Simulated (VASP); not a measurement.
# Ca8HF15 (a cell with a defect) (Fluorite) in VASP: a series of runs, part 2 of 2

VASP 6.6.1. Earlier steps stand in the parts before.

### Step 3. Electric field gradients, r2SCAN

POSCAR

```
Ca7YF16
1.0
    0.0000000000      5.4620000000      5.4620000000
    5.4620000000      0.0000000000      5.4620000000
    5.4620000000      5.4620000000      0.0000000000
Y Ca F
1 7 16
Direct
    0.0000000000      0.0000000000      0.0000000000
    0.0000000000      0.0000000000      0.5000000000
    0.0000000000      0.5000000000      0.0000000000
    0.0000000000      0.5000000000      0.5000000000
    0.5000000000      0.0000000000      0.0000000000
    0.5000000000      0.0000000000      0.5000000000
    0.5000000000      0.5000000000      0.0000000000
    0.5000000000      0.5000000000      0.5000000000
    0.1207128316      0.1207128316      0.1207128316
    0.1207128316      0.1207128316      0.6378615051
    0.1207128316      0.6378615051      0.1207128316
    0.1186478146      0.6271173951      0.6271173951
    0.6378615051      0.1207128316      0.1207128316
    0.6271173951      0.1186478146      0.6271173951
    0.6271173951      0.6271173951      0.1186478146
    0.6271173951      0.6271173951      0.6271173951
    0.3728826049      0.3728826049      0.3728826049
    0.3728826049      0.3728826049      0.8813521854
    0.3728826049      0.8813521854      0.3728826049
    0.3621384949      0.8792871684      0.8792871684
    0.8813521854      0.3728826049      0.3728826049
    0.8792871684      0.3621384949      0.8792871684
    0.8792871684      0.8792871684      0.3621384949
    0.8792871684      0.8792871684      0.8792871684
```

INCAR.step1

```
SYSTEM = Ca7YF16
  PREC = Accurate
  ENCUT = 520
  ISMEAR = -1
  SIGMA = 0.01
  LREAL = Auto
  LASPH = .TRUE.
  NELM = 100
  NELECT = 192.0
  NBANDS = 114
  GGA = PE
  ALGO = Normal
  EDIFF = 1E-4
  LWAVE = .TRUE.
  LCHARG = .FALSE.
```

INCAR.step2

```
SYSTEM = Ca7YF16
  PREC = Accurate
  ENCUT = 520
  EDIFF = 1E-8
  ISMEAR = -1
  SIGMA = 0.01
  LREAL = Auto
  LASPH = .TRUE.
  NELM = 100
  ALGO = Normal
  ISIF = 2
  LWAVE = .FALSE.
  LCHARG = .FALSE.
  METAGGA = R2SCAN
  LMIXTAU = .TRUE.
  LEFG = .TRUE.
  NELECT = 192.0
  NBANDS = 114
  ISTART = 1
```

KPOINTS

```
regular mesh
0
G
  3 3 3
  0 0 0
```

Potentials or basis: VASP PAW PBE potentials, release 64 (Y_sv, Ca_sv, F).

Launch:

```
> cat potpaw_PBE.64/Y_sv/POTCAR potpaw_PBE.64/Ca_sv/POTCAR potpaw_PBE.64/F/POTCAR > POTCAR
> cp INCAR.step1 INCAR
> mpirun -np 1 vasp_std > vasp.out
> cp INCAR.step2 INCAR
> mpirun -np 1 vasp_std > vasp.out
```

OUTCAR:

```text
SYSTEM = Ca7YF16
   PREC = Accurate
   ENCUT = 520
   EDIFF = 1E-8
   ISMEAR = -1
   LREAL = Auto
   LASPH = .TRUE.
   NELM = 100
   ISIF = 2
   METAGGA = R2SCAN
   NELECT = 192.0
   ISTART = 1

 ion  position               nearest neighbor table
   1  0.000  0.000  0.000-   9 2.28  24 2.28  11 2.28  13 2.28  20 2.28  22 2.28  23 2.28  10 2.28

   2  0.000  0.000  0.500-  12 2.35  14 2.35  19 2.35  21 2.35  10 2.39  23 2.39   9 2.39  24 2.39

   3  0.000  0.500  0.000-  12 2.35  15 2.35  18 2.35  21 2.35  11 2.39  22 2.39   9 2.39  24 2.39
[... 13 lines left out ...]
  11  0.121  0.638  0.121-   1 2.28   3 2.39   4 2.39   7 2.39
  12  0.119  0.627  0.627-   4 2.35   3 2.35   2 2.35   8 2.41
  13  0.638  0.121  0.121-   1 2.28   5 2.39   6 2.39   7 2.39
  14  0.627  0.119  0.627-   6 2.35   5 2.35   2 2.35   8 2.41
[... 8 lines left out ...]
  23  0.879  0.879  0.362-   1 2.28   2 2.39   4 2.39   6 2.39
  24  0.879  0.879  0.879-   1 2.28   2 2.39   3 2.39   5 2.39

  LATTYP: Found a face centered cubic cell.
 ALAT       =    10.9240000000

  Lattice vectors:

 A1 = (   0.0000000000,   5.4620000000,   5.4620000000)
 A2 = (   5.4620000000,   0.0000000000,   5.4620000000)
 A3 = (   5.4620000000,   5.4620000000,   0.0000000000)

Analysis of symmetry for initial positions (statically):
=====================================================================
 Subroutine PRICEL returns:
 Original cell was already a primitive cell.

 Routine SETGRP: Setting up the symmetry group for a
 face centered cubic supercell.

 Subroutine GETGRP returns: Found 48 space group operations
 (whereof 48 operations were pure point group operations)
 out of a pool of 48 trial point group operations.

[... 650 lines left out ...]
  energy-cutoff  :      520.00
  volume of cell :      325.90
      direct lattice vectors                 reciprocal lattice vectors
     0.000000000  5.462000000  5.462000000    -0.091541560  0.091541560  0.091541560
     5.462000000  0.000000000  5.462000000     0.091541560 -0.091541560  0.091541560
     5.462000000  5.462000000  0.000000000     0.091541560  0.091541560 -0.091541560

 POSITION                                       TOTAL-FORCE (eV/Angst)
 -----------------------------------------------------------------------------------
      0.00000      0.00000      0.00000         0.000000     -0.000000     -0.000000
      2.73100      2.73100      0.00000         0.000000     -0.000000     -0.000000
      2.73100      0.00000      2.73100         0.000000     -0.000000     -0.000000
      5.46200      2.73100      2.73100         0.000000     -0.000000     -0.000000
      0.00000      2.73100      2.73100         0.000000     -0.000000     -0.000000
      2.73100      5.46200      2.73100         0.000000     -0.000000     -0.000000
[... 16 lines left out ...]
      6.78067      6.78067      9.60533        -0.011354     -0.011354      0.011354
      9.60533      9.60533      9.60533         0.011354      0.011354      0.011354
 -----------------------------------------------------------------------------------
    total drift:                               -0.000000     -0.000000      0.000000

  FREE ENERGIE OF THE ION-ELECTRON SYSTEM (eV)
  ---------------------------------------------------
  free  energy   TOTEN  =      -225.2943582950 eV

  energy  without entropy=     -225.2943582950  energy(sigma->0) =     -225.29435829

 Electric field gradients (V/A^2)
---------------------------------------------------------------------
 ion       V_xx      V_yy      V_zz      V_xy      V_xz      V_yz
---------------------------------------------------------------------
   1       0.000    -0.000    -0.000     0.000     0.000     0.000
   2      -0.555    -0.555     1.111     8.081    -0.000    -0.000
   3      -0.555     1.111    -0.555    -0.000     8.081    -0.000
   4       1.111    -0.555    -0.555    -0.000    -0.000    -8.082
   5       1.111    -0.555    -0.555    -0.000    -0.000     8.081
   6      -0.555     1.111    -0.555    -0.000    -8.082    -0.000
[... 16 lines left out ...]
  23      -0.000    -0.000     0.000     6.119    -6.110    -6.110
  24      -0.000     0.000    -0.000     6.119     6.119     6.119
---------------------------------------------------------------------

 Electric field gradients after diagonalization (V/A^2)
 (convention: |V_zz| > |V_xx| > |V_yy|)
----------------------------------------------------------------------
 ion       V_xx      V_yy      V_zz     asymmetry (V_yy - V_xx)/ V_zz
----------------------------------------------------------------------
   1      -0.000    -0.000     0.000       0.000
   2       7.526     1.111    -8.636       0.743
   3       7.526     1.111    -8.636       0.743
   4       7.527     1.111    -8.637       0.743
   5       7.526     1.111    -8.636       0.743
   6       7.527     1.111    -8.637       0.743
[... 16 lines left out ...]
  23      -6.120    -6.107    12.226       0.001
  24      -6.119    -6.119    12.237       0.000
----------------------------------------------------------------------

           NMR quadrupolar parameters

 Cq : quadrupolar parameter    Cq=e*Q*V_zz/h
 eta: asymmetry parameters     (V_yy - V_xx)/ V_zz
 Q  : nuclear electric quadrupole moment in mb (millibarn)
----------------------------------------------------------------------
 ion       Cq(MHz)       eta       Q (mb)
----------------------------------------------------------------------
   1       0.000       0.000       1.000
   2      -0.021       0.743       1.000
   3      -0.021       0.743       1.000
   4      -0.021       0.743       1.000
   5      -0.021       0.743       1.000
   6      -0.021       0.743       1.000
[... 16 lines left out ...]
  23       0.030       0.001       1.000
  24       0.030       0.000       1.000
----------------------------------------------------------------------
```

OSZICAR.step1:

```text
N       E                     dE             d eps       ncg     rms          rms(c)
DAV:   1     0.226088710749E+04    0.22609E+04   -0.10406E+05   912   0.172E+03
DAV:   2     0.547980233704E+02   -0.22061E+04   -0.21461E+04  1086   0.506E+02
DAV:   3    -0.148039525181E+03   -0.20284E+03   -0.20215E+03  1080   0.162E+02
DAV:   4    -0.157979314851E+03   -0.99398E+01   -0.99267E+01  1408   0.301E+01
DAV:   5    -0.158594235006E+03   -0.61492E+00   -0.61481E+00  1400   0.565E+00    0.352E+01
DAV:   6    -0.147280719427E+03    0.11314E+02   -0.57120E+01  1160   0.223E+01    0.262E+01
DAV:   7    -0.147329942729E+03   -0.49223E-01   -0.40443E+00  1304   0.632E+00    0.179E+01
DAV:   8    -0.147480304701E+03   -0.15036E+00   -0.94122E-01  1112   0.485E+00    0.159E+00
DAV:   9    -0.147469458163E+03    0.10847E-01   -0.35711E-01  1182   0.201E+00    0.976E-01
DAV:  10    -0.147473137879E+03   -0.36797E-02   -0.24179E-02  1344   0.597E-01    0.395E-01
DAV:  11    -0.147475105504E+03   -0.19676E-02   -0.49893E-03  1204   0.232E-01    0.143E-01
DAV:  12    -0.147477217006E+03   -0.21115E-02   -0.27287E-03  1136   0.169E-01    0.693E-02
DAV:  13    -0.147477454362E+03   -0.23736E-03   -0.66066E-04   912   0.102E-01    0.298E-02
DAV:  14    -0.147477468561E+03   -0.14199E-04   -0.53865E-05   672   0.278E-02
   1 F= -.14747747E+03 E0= -.14747747E+03  d E =-.103823E-11
```

Run time: 43 min. Hardware: 1 thread of AMD EPYC 7R43 (Zen 3), shared host; peak memory 0.56 GiB.

What came out:

```
Free energy            : -225.2944 eV
Largest force          : 0.050 eV/Å
Band gap on the k mesh : 7.98 eV, direct
```

Forces in eV/Å, atoms in the order of the input:
```
Y    0.000  0.000  0.000
Ca   0.000  0.000  0.000
Ca   0.000  0.000  0.000
Ca   0.000  0.000  0.000
Ca   0.000  0.000  0.000
Ca   0.000  0.000  0.000
Ca   0.000  0.000  0.000
Ca   0.000  0.000  0.000
F   -0.011 -0.011 -0.011
F    0.011  0.011 -0.011
F    0.011 -0.011  0.011
F   -0.029  0.029  0.029
F   -0.011  0.011  0.011
F    0.029 -0.029  0.029
F    0.029  0.029 -0.029
F   -0.029 -0.029 -0.029
F    0.029  0.029  0.029
F   -0.029 -0.029  0.029
F   -0.029  0.029 -0.029
F    0.011 -0.011 -0.011
F    0.029 -0.029 -0.029
F   -0.011  0.011 -0.011
F   -0.011 -0.011  0.011
F    0.011  0.011  0.011
```

Levels at points of the mesh, in eV from the valence-band top:
| k point | band 94 | band 95 | band 96 | band 97 | band 98 | band 99 |
| --- | --- | --- | --- | --- | --- | --- |
| (0.00, 0.00, 0.00) | -0.11 | 0.00 | 0.00 | 7.98 | 8.32 | 8.32 |

Electric field gradients, principal values (V/Å²):
```
atom     Vxx     Vyy     Vzz
 1 Y   0.000   0.000   0.000
2 Ca   1.111   7.526  -8.636
3 Ca   1.111   7.526  -8.636
4 Ca   1.111   7.527  -8.637
5 Ca   1.111   7.526  -8.636
6 Ca   1.111   7.527  -8.637
7 Ca   1.111   7.527  -8.637
8 Ca   0.000   0.000  -0.001
 9 F  -6.119  -6.119  12.237
10 F  -6.107  -6.120  12.226
11 F  -6.107  -6.120  12.226
12 F  -1.053  -1.056   2.109
13 F  -6.107  -6.120  12.226
14 F  -1.053  -1.056   2.109
15 F  -1.053  -1.056   2.109
16 F  -1.055  -1.055   2.111
17 F  -1.055  -1.055   2.111
18 F  -1.053  -1.056   2.109
19 F  -1.053  -1.056   2.109
20 F  -6.107  -6.120  12.226
21 F  -1.053  -1.056   2.109
22 F  -6.107  -6.120  12.226
23 F  -6.107  -6.120  12.226
24 F  -6.119  -6.119  12.237
```

Caveat: the cell carries a net charge on a neutralising background, which shifts energy and pressure; the cell is charged against a uniform background, so pressure and absolute levels hang on convention; the PAW data sets were made with another functional, which shifts forces and pressure a little. r2SCAN opens gaps a little over a GGA but as a rule still falls short of measured ones.
